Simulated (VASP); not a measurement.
# Ag3HO (Pm-3m) in VASP: notebook

The runs below take Ag3HO through single point, with PBEsol.

Program: VASP 6.6.1. These are calculated values, not measurements. Logs are shortened: lines on timing, memory, paths and dates and some standing lists are left out, and cuts for length are marked.

## (1) The crystal as given

It takes space group Pm-3m (No. 221, cubic). The conventional cell has a = 4.946 Å, b = 4.946 Å, c = 4.946 Å, α = 90.00°, β = 90.00°, γ = 90.00°. Around H (site symmetry m-3m) lie 12 Ag at 3.50 Å. O (site symmetry m-3m) has 6 Ag at 2.47 Å as nearest neighbours. Ag (site symmetry 4/mmm) is surrounded by 2 O at 2.47 Å.

The cell comes from a database or a generator and needn't be the stable form of this composition.

## (2) Single point, PBEsol

INCAR

```
PREC = Accurate
ENCUT = 520
EDIFF = 1E-7
ISMEAR = 0
SIGMA = 0.05
LREAL = F
LASPH = T
NELM = 100
ALGO = Normal
ISIF = 2
LWAVE = F
LCHARG = T
GGA = PS
LELF = T
LVHAR = T
NBANDS = 28
```

KPOINTS

```
regular mesh
0
Gamma
  4 4 4
```

POSCAR

```
Ag3HO
1.0
    4.9464879054      0.0000000000      0.0000000000
    0.0000000000      4.9464879054      0.0000000000
    0.0000000000      0.0000000000      4.9464879054
H O Ag
1 1 3
Direct
    0.0000000000      0.0000000000      0.0000000000
    0.5000000000      0.5000000000      0.5000000000
    0.5000000000      0.5000000000      0.0000000000
    0.5000000000      0.0000000000      0.5000000000
    0.0000000000      0.5000000000      0.5000000000
```

Potentials or basis: VASP PAW PBE potentials, release 64 (H, O, Ag).

The run is started by

```sh
cat potpaw_PBE.64/H/POTCAR potpaw_PBE.64/O/POTCAR potpaw_PBE.64/Ag/POTCAR > POTCAR
mpirun -np 1 vasp_std > vasp.out
```

OUTCAR:

```text
PREC = Accurate
   ENCUT = 520
   EDIFF = 1E-7
   ISMEAR = 0
   LREAL = F
   LASPH = T
   NELM = 100
   ISIF = 2
   GGA = PS

 ion  position               nearest neighbor table
   1  0.000  0.000  0.000-
   2  0.500  0.500  0.500-   3 2.47   4 2.47   5 2.47   3 2.47   4 2.47   5 2.47
   3  0.500  0.500  0.000-   2 2.47   2 2.47   5 3.50   4 3.50   4 3.50   5 3.50   4 3.50   4 3.50
                             5 3.50   5 3.50
   4  0.500  0.000  0.500-   2 2.47   2 2.47   5 3.50   3 3.50   3 3.50   3 3.50   5 3.50   3 3.50
                             5 3.50   5 3.50
   5  0.000  0.500  0.500-   2 2.47   2 2.47   4 3.50   3 3.50   4 3.50   3 3.50   3 3.50   4 3.50
                             3 3.50   4 3.50

  LATTYP: Found a simple cubic cell.
 ALAT       =     4.9464879054

  Lattice vectors:

 A1 = (   4.9464879054,   0.0000000000,   0.0000000000)
 A2 = (   0.0000000000,   4.9464879054,   0.0000000000)
 A3 = (   0.0000000000,   0.0000000000,   4.9464879054)

Analysis of symmetry for initial positions (statically):
=====================================================================
 Subroutine PRICEL returns:
 Original cell was already a primitive cell.

 Routine SETGRP: Setting up the symmetry group for a
 simple cubic supercell.

 Subroutine GETGRP returns: Found 48 space group operations
 (whereof 48 operations were pure point group operations)
 out of a pool of 48 trial point group operations.

The static configuration has the point symmetry O_h .

Analysis of symmetry for dynamics (positions and initial velocities):
=====================================================================
 Subroutine PRICEL returns:
 Original cell was already a primitive cell.

 Routine SETGRP: Setting up the symmetry group for a
 simple cubic supercell.

 Subroutine GETGRP returns: Found 48 space group operations
 (whereof 48 operations were pure point group operations)
 out of a pool of 48 trial point group operations.

The dynamic configuration has the point symmetry O_h .

 Subroutine INISYM returns: Found 48 space group operations
 (whereof 48 operations are pure point group operations),
 and found     1 'primitive' translations

----------------------------------------------------------------------------------------

                                     Primitive cell

  volume of cell :     121.0294

  direct lattice vectors                    reciprocal lattice vectors
     4.946487905  0.000000000  0.000000000     0.202163640  0.000000000  0.000000000
     0.000000000  4.946487905  0.000000000     0.000000000  0.202163640  0.000000000
     0.000000000  0.000000000  4.946487905     0.000000000  0.000000000  0.202163640

  length of vectors
     4.946487905  4.946487905  4.946487905     0.202163640  0.202163640  0.202163640

  position of ions in fractional coordinates (direct lattice)
     0.000000000  0.000000000  0.000000000
     0.500000000  0.500000000  0.500000000
     0.500000000  0.500000000  0.000000000
     0.500000000  0.000000000  0.500000000
     0.000000000  0.500000000  0.500000000

  ion indices of the primitive-cell ions
   primitive index   ion index
                 1           1
                 2           2
                 3           3
                 4           4
                 5           5

----------------------------------------------------------------------------------------

 KPOINTS: regular mesh

Automatic generation of k-mesh.
 Grid dimensions read from file:
 generate k-points for:    4    4    4

 Generating k-lattice:

  Cartesian coordinates                     Fractional coordinates (reciprocal lattice)
     0.050540910  0.000000000  0.000000000     0.250000000  0.000000000  0.000000000
     0.000000000  0.050540910  0.000000000     0.000000000  0.250000000  0.000000000
     0.000000000  0.000000000  0.050540910     0.000000000  0.000000000  0.250000000

  Length of vectors
     0.050540910  0.050540910  0.050540910

  Shift w.r.t. Gamma in fractional coordinates (k-lattice)
     0.000000000  0.000000000  0.000000000

 Subroutine IBZKPT returns following result:
 ===========================================

 Found     10 irreducible k-points:

 Following reciprocal coordinates:
            Coordinates               Weight
  0.000000  0.000000  0.000000      1.000000
  0.250000  0.000000  0.000000      6.000000
  0.500000  0.000000  0.000000      3.000000
  0.250000  0.250000  0.000000     12.000000
  0.500000  0.250000  0.000000     12.000000
  0.500000  0.500000  0.000000      3.000000
  0.250000  0.250000  0.250000      8.000000
  0.500000  0.250000  0.250000     12.000000
  0.500000  0.500000  0.250000      6.000000
  0.500000  0.500000  0.500000      1.000000
   k-points           NKPTS =     10   k-points in BZ     NKDIM =     10   number of bands    NBANDS=     28
   number of dos      NEDOS =    301   number of ions     NIONS =      5
   total plane-waves  NPLWV =  64000
   dimension x,y,z NGX =    40 NGY =   40 NGZ =   40
   dimension x,y,z NGXF=    80 NGYF=   80 NGZF=   80
   ions per type =               1   1   3
   NGX,Y,Z   is equivalent  to a cutoff of  13.44, 13.44, 13.44 a.u.
   NGXF,Y,Z  is equivalent  to a cutoff of  26.89, 26.89, 26.89 a.u.
 SYSTEM =  unknown system
   PREC   = accura    normal or accurate (medium, high low for compatibility)
   ISTART =      0    job   : 0-new  1-cont  2-samecut
   ICHARG =      2    charge: 1-file 2-atom 10-const
   ISPIN  =      1    spin polarized calculation?
   LNONCOLLINEAR =      F non collinear calculations
   LSORBIT =      F    spin-orbit coupling
   LASPH  =      T    aspherical Exc in radial PAW
   ENCUT  =  520.0 eV  38.22 Ry    6.18 a.u.   9.20  9.20  9.20*2*pi/ulx,y,z
   NELM   =    100;   NELMIN=  2; NELMDL= -5     # of ELM steps
   EDIFF  = 0.1E-06   stopping-criterion for ELM
   LREAL  =      F    real-space projection
   EDIFFG = 0.1E-05   stopping-criterion for IOM
   NSW    =      0    number of steps for IOM
   IBRION =     -1    ionic relax: 0-MD 1-quasi-New 2-CG
   NFREE  =      0    steps in history (QN), initial steepest desc. (CG)
   ISIF   =      2    stress and relaxation
   ISYM   =      2    0-nonsym 1-usesym 2-fastsym
   POTIM  = 0.5000    time-step for ionic-motion
   TEBEG  =    0.0;   TEEND  =   0.0 temperature during run
   PSTRESS=    0.0 pullay stress
   NELECT =      40.0000    total number of electrons
   NUPDOWN=      -1.0000    fix difference up-down
   EMIN   =  10.00;   EMAX   =-10.00  energy-range for DOS
   EFERMI =   0.00;   METHOD = LEGACY
   ISMEAR =     0;   SIGMA  =   0.05  broadening in eV -4-tet -1-fermi 0-gaus
   EFERMI_NEDOS =   21; number of points for ismear=-14 and -15
   IALGO  =     38    algorithm
   IMIX   =      4    mixing-type and parameters
     AMIX     =   0.40;   BMIX     =  1.00
     AMIX_MAG =   1.60;   BMIX_MAG =  1.00
  volume/ion in A,a.u.               =      24.21       163.35
  Fermi-wavevector in a.u.,A,eV,Ry     =   1.131873  2.138931 17.430934  1.281138
  Thomas-Fermi vector in A             =   2.268573
   LORBIT       =      0    0 simple, 1 ext, 2 COOP (PROOUT), +10 PAW based schemes
   GGA     = PS    functional components
   LHFCALC =     F    Hartree Fock is set to
   AEXX    =    0.0000 exact exchange contribution
   IVDW    =     0    specifies the selected vdW correction
   LEPSILON=     F    determine dielectric tensor
   LRPA    =     F    only Hartree local field effects (RPA)
 non-spin polarized calculation
 Gauss-broadening in eV      SIGMA  =   0.05
  energy-cutoff  :      520.00
  volume of cell :      121.03
 maximum number of plane-waves:      3294
 NGX is ok and might be reduce to    40
   NGX = 19   NGY = 19   NGZ = 19

 number of electron      40.0000006 magnetization

 Free energy of the ion-electron system (eV)
  ---------------------------------------------------
  ext. energy  EPLUGINS =         0.00000000
  ---------------------------------------------------
  free energy    TOTEN  =       -13.72375693 eV

  energy without entropy =      -13.72247151  energy(sigma->0) =      -13.72311422

 E-fermi :   0.7280     XC(G=0):  -8.6407

 val. band max:        0.6225690787   @ k =   0.5000   0.2500   0.2500
 cond. band min:       0.7426243213   @ k =   0.5000   0.0000   0.0000
 fundamental gap:      0.1200552425
 Fermi energy:         0.7280160770

 k-point     1 :       0.0000    0.0000    0.0000
  band No.  band energies     occupation
      1     -15.9482      2.00000
      2      -2.4910      2.00000
      3      -2.4475      2.00000
      4      -2.4475      2.00000
      5      -2.4475      2.00000
      6      -2.2769      2.00000
[... 20 lines left out ...]
     27       9.6964      0.00000
     28       9.6964      0.00000

 k-point     2 :       0.2500    0.0000    0.0000
  band No.  band energies     occupation
      1     -15.9241      2.00000
      2      -2.9535      2.00000
      3      -2.5242      2.00000
      4      -2.5242      2.00000
      5      -2.4190      2.00000
      6      -2.2958      2.00000
[... 20 lines left out ...]
     27       8.1807      0.00000
     28       8.6688      0.00000

 k-point     3 :       0.5000    0.0000    0.0000
  band No.  band energies     occupation
      1     -15.8999      2.00000
      2      -3.4792      2.00000
      3      -2.6031      2.00000
      4      -2.6031      2.00000
      5      -2.3872      2.00000
      6      -2.2573      2.00000
[... 20 lines left out ...]
     27       7.1756      0.00000
     28       7.1756      0.00000

 k-point     4 :       0.2500    0.2500    0.0000
  band No.  band energies     occupation
      1     -15.9001      2.00000
      2      -3.1358      2.00000
      3      -3.0819      2.00000
      4      -2.7092      2.00000
      5      -2.2615      2.00000
      6      -2.1847      2.00000
[... 144 lines left out ...]
     27       9.0014      0.00000
     28      10.0033      0.00000

 k-point     9 :       0.5000    0.5000    0.2500
  band No.  band energies     occupation
      1     -15.8274      2.00000
      2      -3.7657      2.00000
      3      -3.7657      2.00000
      4      -3.4443      2.00000
      5      -2.3417      2.00000
      6      -2.1078      2.00000
[... 20 lines left out ...]
     27       7.6036      0.00000
     28      10.9887      0.00000

 k-point    10 :       0.5000    0.5000    0.5000
  band No.  band energies     occupation
      1     -15.8027      2.00000
      2      -3.8477      2.00000
      3      -3.8477      2.00000
      4      -3.8477      2.00000
      5      -2.4565      2.00000
      6      -2.1172      2.00000
[... 20 lines left out ...]
     27       5.8863      0.00000
     28      12.2246      0.00000

------------------------ aborting loop because EDIFF is reached ----------------------------------------

  FORCE on cell =-STRESS in cart. coord.  units (eV):
  Direction    XX          YY          ZZ          XY          YZ          ZX
  --------------------------------------------------------------------------------------
  -------------------------------------------------------------------------------------
  Total       -8.2405812     -8.2405812     -8.2405812      0.0000000     -0.0000000     -0.0000000
  in kB     -109.0881482   -109.0881482   -109.0881482      0.0000000     -0.0000000     -0.0000000
  external PRESSURE =    -109.0881482 kB  Pullay stress =       0.0000000 kB

 VOLUME and BASIS-vectors are now :
 -----------------------------------------------------------------------------
  energy-cutoff  :      520.00
  volume of cell :      121.03
      direct lattice vectors                 reciprocal lattice vectors
     4.946487905  0.000000000  0.000000000     0.202163640  0.000000000  0.000000000
     0.000000000  4.946487905  0.000000000     0.000000000  0.202163640  0.000000000
     0.000000000  0.000000000  4.946487905     0.000000000  0.000000000  0.202163640

 POSITION                                       TOTAL-FORCE (eV/Angst)
 -----------------------------------------------------------------------------------
      0.00000      0.00000      0.00000         0.000000      0.000000      0.000000
      2.47324      2.47324      2.47324         0.000000      0.000000      0.000000
      2.47324      2.47324      0.00000         0.000000      0.000000      0.000000
      2.47324      0.00000      2.47324         0.000000      0.000000      0.000000
      0.00000      2.47324      2.47324         0.000000      0.000000      0.000000
 -----------------------------------------------------------------------------------
    total drift:                               -0.000000     -0.000000     -0.000000

  FREE ENERGIE OF THE ION-ELECTRON SYSTEM (eV)
  ---------------------------------------------------
  free  energy   TOTEN  =       -13.7237569341 eV

  energy  without entropy=      -13.7224715061  energy(sigma->0) =      -13.72311422
```

Wall time 45 s (1 thread of Intel Xeon Platinum 8175M at 2.50GHz (Skylake/Cascade Lake), shared host); peak memory 0.25 GiB.

Results:

```yaml
Free_energy: -13.7238 eV
Pressure: -10.9 GPa
Band_gap_on_the_k_mesh: none (metal or under the smearing width)
```

Levels at points of the mesh, in eV from the Fermi level:
| k point | band 18 | band 19 | band 20 | band 21 | band 22 | band 23 |
| --- | --- | --- | --- | --- | --- | --- |
| (0.00, 0.00, 0.00) | -2.10 | -2.10 | -1.81 | 1.54 | 3.75 | 3.75 |
| (0.50, 0.00, 0.00) | -1.66 | -1.66 | -0.37 | 0.01 | 3.29 | 4.23 |
| (0.50, 0.50, 0.00) | -1.15 | -1.15 | -0.57 | 1.28 | 2.54 | 2.54 |
| (0.50, 0.50, 0.50) | -0.68 | -0.68 | 0.13 | 2.41 | 2.41 | 2.41 |

Caveat: the PAW data sets were made with another functional, which shifts forces and pressure a little.

(Part 1 of 2 ends here.)
